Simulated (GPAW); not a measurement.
HoS:

```
CELL_PARAMETERS angstrom
0.00000 2.73050 2.73050
2.73050 0.00000 2.73050
2.73050 2.73050 0.00000
ATOMIC_POSITIONS crystal
Ho 0.50000 0.50000 0.50000
S 0.00000 0.00000 0.00000
```

The cell comes from a database or a generator and needn't be the stable form of this composition.

Base run:

- Program: GPAW 26.7.0
- Functional: PBE
- Potentials or basis: GPAW PAW data sets (gpaw-data 1.2.1)
- Cutoff: 600 eV
- Basis: pw
- k mesh: 6 × 6 × 6
- Occupations: gaussian, width 0.05 eV
- Spin: collinear spin, ferromagnetic start
- Starting moments: [4.0, 0.0] μB
- Hubbard terms: Ho f U = 5 eV

Its results: pressure 11.1 GPa; site moments Ho +3.33; S -0.02 μB.

Question: The run is repeated on the same cell with these changes: fixed moment from none to 4 μB. What comes out?

Answer: Pressure 7.5 GPa; site moments Ho +3.72; S -0.00 μB.

Caveats: the cutoff is short for stress and forces, so pressures can be off by a GPa or more; one-centre terms of the f shell are cut off; the magnetic or orbital state may not be the lowest; the total moment is fixed, so each spin has its own Fermi level (some runs).

Cost: of two timed runs behind this (inputs of 2 atoms), the shorter needed 49 s of wall time and the longer 73 s, on one thread of Intel Xeon 6975P-C (Granite Rapids) or Intel Xeon Platinum 8488C (Sapphire Rapids). The hosts were shared with other jobs.
